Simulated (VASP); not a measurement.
# Co: screened Coulomb integrals in the open shell of a free atom (constrained RPA), by potentials

Co, atom in box, 1 atom in the cell.

| Potentials | Screened Coulomb integral, mean over all pairs of the shell (eV) | Time (s) |
|---|---|---|
| Co_GW | 11.67 | 254 |
| Co_sv_GW | 11.60 | 200 |

Limits: the target levels lie only 0.11 eV from the next one, so the choice of the group is open; the atom sits in a small periodic box, whose images bear on all the integrals, and no larger one was tried.

## Input of the first row

INCAR.step1:
```
SYSTEM = Co
  ENCUT = 420
  PREC = Accurate
  ISMEAR = -1
  SIGMA = 0.1
  LASPH = .True.
  EDIFF = 1E-7
  GGA = PE
  ALGO = Normal
  NELM = 150
  LWAVE = .True.
  LCHARG = .False.
```

INCAR.step2, as INCAR.step1 but for:
```
- ALGO = Normal
- NELM = 150
+ ALGO = Exact
+ NELM = 1
+ NBANDS = 154
+ LOPTICS = .True.
```

INCAR.step3:
```
SYSTEM = Co
  ENCUT = 420
  PREC = Accurate
  ISMEAR = -1
  SIGMA = 0.1
  LASPH = .True.
  GGA = PE
  ALGO = CRPA
  NBANDS = 156
  ENCUTGW = 100
  PRECFOCK = Fast
  LOCALIZED_BASIS = BLOCH
  LWAVE = .False.
  LCHARG = .False.
  NCRPA_BANDS = 1 2 3 4 5
  NTARGET_STATES = 1 2 3 4 5
```

INCAR.step4, as INCAR.step3 but for:
```
- NCRPA_BANDS = 1 2 3 4 5
```

KPOINTS:
```
k-points
0
Gamma
  1 1 1
```

POSCAR:
```
Co
1.0
    7.5000000000      0.0000000000      0.0000000000
    0.0000000000      7.5000000000      0.0000000000
    0.0000000000      0.0000000000      7.5000000000
Co
1
Direct
    0.5000000000      0.5000000000      0.5000000000
```

Commands (each step's output is kept before the next begins):
```
cat potpaw_PBE.64/Co_GW/POTCAR > POTCAR
cp INCAR.step1 INCAR
mpirun -np 4 vasp_std > vasp.out
cp INCAR.step2 INCAR
mpirun -np 4 vasp_std > vasp.out
cp INCAR.step3 INCAR
mpirun -np 4 vasp_std > vasp.out
rm WFULL*.tmp
cp INCAR.step4 INCAR
mpirun -np 4 vasp_std > vasp.out
```

Changes of the last row against the first:
```
(step 2)
- NBANDS = 154
+ NBANDS = 158
(step 3)
- NBANDS = 156
- NCRPA_BANDS = 1 2 3 4 5
- NTARGET_STATES = 1 2 3 4 5
+ NBANDS = 160
+ NCRPA_BANDS = 5 6 7 8 9
+ NTARGET_STATES = 5 6 7 8 9
(step 4)
- NBANDS = 156
- NTARGET_STATES = 1 2 3 4 5
+ NBANDS = 160
+ NTARGET_STATES = 5 6 7 8 9
- cat potpaw_PBE.64/Co_GW/POTCAR > POTCAR
+ cat potpaw_PBE.64/Co_sv_GW/POTCAR > POTCAR
```

VASP 6.6.1 took 254 s on 4 cores (Intel Xeon 6975P-C (Granite Rapids)), a shared host.
